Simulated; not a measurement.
La3Tl: rattling a relaxed structure

The cell was reached from a generator's guess, though it ends in a space group that the part of the Crystallography Open Database at hand lists for this formula.

Method: DFT PBE, scalar-relativistic, plane waves, PAW. Cutoff 420 eV; k points 6×6×6 on the computed 4-atom cell (Γ-centred); Gaussian smearing, width 0.10 eV; no spin polarisation.

The cell below (4 atoms, space group Pm-3m (No. 221)) is relaxed within its symmetry.

```xyz
4
Lattice="3.5914 2.0735 2.9363 -3.5914 2.0735 2.9363 0.0000 -4.1470 2.9363" Properties=species:S:1:pos:R:3 pbc="T T T"
La   -1.7957    1.0367    1.4682
La    0.0000   -2.0735    1.4682
La    1.7957    1.0367    1.4682
Tl    0.0000    0.0000    4.4045
```

For the test a repeat of it with 8 atoms (edges 5.08, 5.08, 10.16 Å) was strained at random (σ = 1.5 % a component), the atoms were moved at random (σ = 0.15 Å), and all was relaxed again on a coarse 4×4×2 mesh (in the run’s order of axes) with 0.20 eV smearing, with no symmetry imposed.

Spin–orbit coupling, which can matter for Tl, is left out.

Task: What happens?

Result: It returns, within 1 meV/atom of the unmoved cell on that mesh and with the same symmetry when read at 0.1 Å (P1 at 0.01 Å, so small strains and shifts remain). So it is stable against the distortions that fit this cell and that this random move excites. Modes that don't fit the cell aren't tested.

Wall times, where recorded: PBE single point (8 atoms), 14 s; PBE cell relaxation (2 runs, 4 to 8 atoms), 41 s to 3 min each. They ran on one thread of Intel Xeon at 2.7 GHz. Launch command: `dft run input.yaml --threads 1 --pin off --max-ram 2560MiB --backend cpu --events-out ev --progress --plain --runs-dir out`. Each time covers all that its run computed. The hosts were shared with other jobs. The program was a development build.
